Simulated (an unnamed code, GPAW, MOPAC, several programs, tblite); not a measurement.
# What each method gives for NiSSe (Janus 2H monolayer)

NiSSe (Janus 2H monolayer), relaxed with r2SCAN in the unnamed code, was computed with several methods. In-plane lattice: a = 3.490 Å, b = 3.490 Å, γ = 120.0°; thickness between the outer nuclei 2.36 Å. Around Ni lie 3 S at 2.28 Å and 3 Se at 2.40 Å; around S lie 3 Ni at 2.28 Å and 1 Se at 2.36 Å; around Se lie 1 S at 2.36 Å and 3 Ni at 2.40 Å. The calculation is spin-unpolarised, and the structure need not be a phase that has been made.

```xyz
3
Lattice="3.4901 0.0000 0.0000 -1.7450 3.0225 0.0000 0.0000 0.0000 29.9193" Properties=species:S:1:pos:R:3 pbc="T T F"
Ni    0.0000    2.0150    9.0780
S     1.7450    1.0075   10.1402
Se    1.7450    1.0075    7.7819
```
The sheet repeats along a and b alone.

Gaps and times are for a single point on this cell. Times are rough, from shared hosts (Arm Neoverse V2), and each method has its own mesh and cell size. PM7 (MOPAC) and PM6 (MOPAC): levels, charges or heat of formation failed a check of plausibility, so no values are given. PM6 (MOPAC), PM7 (MOPAC), GFN1-xTB (tblite), GFN2-xTB (tblite) treat a cluster of cells at its zone centre, which samples few k points: where these miss a band edge, the gap comes out too large for that reason alone. Gaps from k meshes are read at a limited set of points (mesh, symmetry points, PBE's band edges), so each method's own least gap may be somewhat smaller. xTB and the PM methods were fitted mostly to molecules, and can miss a solid's gap by electronvolts. Minimal bases can be far off for gaps. The open d shell was run without spin, which may not be the ground state of these methods, hybrids least of all. d marks a direct gap, i an indirect one (no mark: not told apart), a dash a value that wasn't computed or didn't pass its checks.

| method | kind | gap (eV) | atoms computed | processor time |
| --- | --- | --- | --- | --- |
| GFN1-xTB (tblite) | tight binding | 0 | 27 | – |
| GFN2-xTB (tblite) | tight binding | 0 | 27 | – |
| PM7 (MOPAC) | semi-empirical | – | 27 | – |
| PM6 (MOPAC) | semi-empirical | – | 27 | – |
| light PBE (260 eV and a coarse mesh) | light plane-wave | overlap 0.42 | 3 | 4.2 s |
| PBE/single zeta (GPAW) | small basis | overlap 0.27 | 3 | – |
| PBE | semilocal | overlap 0.40 | 3 | 16 s |
| r2SCAN | semilocal | overlap 0.28 | 3 | 46 s |

With PBE and r2SCAN the bands overlap or touch, or nearly. Semilocal functionals can close a real gap, so this doesn't show a metal; small gaps of other methods may in turn close between the points read or with spin-orbit coupling, and the solid may be a semimetal.

Spin-orbit coupling is left out.
